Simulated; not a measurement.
## Equation of state of manganese, dhcp

Computed with an electronic-structure code, DFT, BLYP, plane waves (420 eV) with PAW, scalar-relativistic. The PAW files were generated under PBE, with cores re-solved for the functional.

The cell is scaled uniformly from the relaxed one, with fractional coordinates and shape fixed. Energies are extrapolated to zero smearing, pressures are those at the given smearing. Magnetic state: spin not included. Spin polarisation is off; a magnetic state may lie lower.

| V (Å³/atom) | E − E₀ (meV/atom) | P (GPa) |
| --- | --- | --- |
| 9.781 | 153.8 | 42.60 |
| 10.226 | 61.9 | 25.18 |
| 10.670 | 13.5 | 11.19 |
| 11.115 | 0.0 | -0.04 |
| 11.560 | 14.5 | -9.06 |
| 12.004 | 51.5 | -16.28 |
| 12.449 | 106.5 | -22.05 |

Question: Fit a third-order Birch-Murnaghan equation.

Answer: V₀ = 11.09 Å³/atom, B₀ = 254 GPa, B₀′ = 4.5.

Timing: 7 timed runs behind this (BLYP equation of state; inputs of 4 atoms) took 4.7 to 7.7 s of wall time each (median 5 s), on 2 threads (processor not recorded). The program was a development build.
